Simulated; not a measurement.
Be2CoO3: a bulk modulus from differences

It was reached by relaxing an invented guess, and it needn't be the stable form of this composition.

Computed with DFT PBE, scalar-relativistic, plane waves, PAW. Plane waves to 420 eV, a 12×12×4 mesh through Γ for the 6-atom cell and 0.10 eV Gaussian smearing; collinear spin.

```xyz
6
Lattice="2.7324 0.0000 0.0000 -1.3662 2.3663 0.0000 0.0000 0.0000 7.4793" Properties=species:S:1:pos:R:3 pbc="T T T"
Be    0.0000    0.0000    0.1340
Be    1.3662    0.7888    2.3388
Co    0.0000    1.5775    4.8304
O     1.3662    0.7888    0.6825
O     0.0000    1.5775    2.8607
O     0.0000    0.0000    5.9820
```

The cell was set to several volumes, with shape and atoms relaxed at each where symmetry leaves them free. Pressure is positive in compression, and energies count from the lowest row. No row has a gap on its mesh.

```tsv
row	V (Å³/atom)	P (GPa)	ΔE (meV/atom)	largest moment (μB)
1	7.093	30.61	82.2	2.06
2	7.334	?	?	?
3	7.576	12.80	18.2	2.15
4	7.818	5.87	4.3	2.21
5	8.060	-0.01	0.0	2.29
6	8.302	-5.03	3.8	2.35
7	8.543	-9.31	14.6	2.40
8	8.866	-13.94	38.1	2.43
```

Question: Find B = −V·ΔP/ΔV from rows 4 and 6 and from rows 1 and 3, and from the two its slope B′ and its value B0 at zero pressure.

Answer: Rows 4 and 6 give −(7.818 + 8.302)/2 × (-5.03 − (5.87))/(8.302 − 7.818) = 181.5 GPa at a mean pressure of 0.42 GPa. Rows 1 and 3 give −(7.093 + 7.576)/2 × (12.80 − (30.61))/(7.576 − 7.093) = 270.5 GPa at a mean pressure of 21.70 GPa. So B′ = (270.5 − 181.5)/(21.70 − (0.42)) = 4.18 and B0 = 181.5 − 4.18 × (0.42) = 179.7 GPa. A third-order Birch–Murnaghan fit to all the energies gives B0 = 180.1 GPa and B′ = 4.4.

Question: Estimate the pressure and energy of row 2.

Answer: From row 5, V0 = 8.060 × (1 + (-0.01)/179.7) = 8.060 Å³/atom. Murnaghan's form P = (B0/B′)·[(V0/V)^B′ − 1] gives (179.7/4.18) × [(8.060/7.334)^4.18 − 1] = 20.80 GPa; the computed pressure is 20.99 GPa, so the estimate is off by -0.19 GPa. The work of compression from row 3, with the mean of the two pressures, gives ΔE = 18.2 + (20.80 + 12.80)/2 × (7.576 − 7.334)/160.2 × 1000 = 43.6 meV/atom (1 eV/Å³ = 160.2 GPa); the computed value is 43.5 meV/atom. Its largest moment is 2.10 μB.

In such compounds of Co a zero gap at this level may well be an artefact, since no Hubbard U is applied. The magnetic state reached may not be the lowest. All volumes keep the k mesh of the relaxed cell. The moments change along the series, which bends the curve. A structure relaxed within its symmetry needn't be a true minimum.

Wall times with 6 atoms in the input, where recorded: PBE cell relaxation (2 runs), 42 s to 2 min each; PBE fixed-volume relaxation (7 runs), 89 s to 2.4 min each. They ran on one thread of Intel Xeon Platinum 8375C (Ice Lake). Launch command: `dft run input.yaml --threads 1 --pin off --max-ram 2560MiB --backend cpu --events-out ev --progress --plain --runs-dir out`. This isn't a like-for-like benchmark. The hosts were shared, so the times are rough. The program was a development build.
